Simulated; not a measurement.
## Notes on Te2Rh

```
Te Rh
1.0
     6.47331    0.00000    0.00000
     0.00000    6.47331    0.00000
     0.00000    0.00000    6.47331
Te Rh
8 4
Direct
  0.37290 0.37290 0.37290
  0.12710 0.62710 0.87290
  0.87290 0.12710 0.62710
  0.62710 0.87290 0.12710
  0.62710 0.62710 0.62710
  0.87290 0.37290 0.12710
  0.12710 0.87290 0.37290
  0.37290 0.12710 0.87290
  0.00000 0.00000 0.00000
  0.50000 0.00000 0.50000
  0.50000 0.50000 0.00000
  0.00000 0.50000 0.50000
```

Method: r2SCAN, no spin polarisation; PAW, plane waves to 500 eV, 5×5×5 Γ-centred mesh, fermi-dirac occupations (width 0.0121 eV), atoms fixed.

**Question.** Is the cell too large or too small?

**Answer.** The pressure is 1.9 GPa (compression positive), so with the atoms held at these fractions the cell would first expand.

**Question.** What happens at the Fermi level?

**Answer.** It is a metal, with about 8.3 states/eV a cell as the mean within 0.25 eV of the Fermi level, mostly Rh d (45 %) and Te p (42 %).

**Question.** What do density and ELF say about some of the short contacts?

**Answer.** Te–Rh at 2.68 Å: least valence density 0.44 e/Å³ and ELF 0.38 there. Te–Te at 2.85 Å: least valence density 0.42 e/Å³ and ELF 0.69 there. These are pseudo-fields; inside the PAW spheres they differ from the all-electron ones.

**Question.** Where is the largest force?

**Answer.** The largest is on Te1 (and as large on other atoms): 0.41 eV/Å, components (-0.23, -0.23, -0.23). It makes 80° with the line to a nearest neighbour, Rh10 at 2.68 Å.

**Question.** How is the charge shared?

**Answer.** Bader charges in e: Te +0.10, Rh -0.20. In the mean Te gives up most and Rh takes most.

Origin: a known structure type with other elements, at an estimated volume, so it need not be a known compound.

Cost: the run behind this (12 atoms in its input) took 2.3 min of wall time on one thread (processor not recorded). The program was a development build.
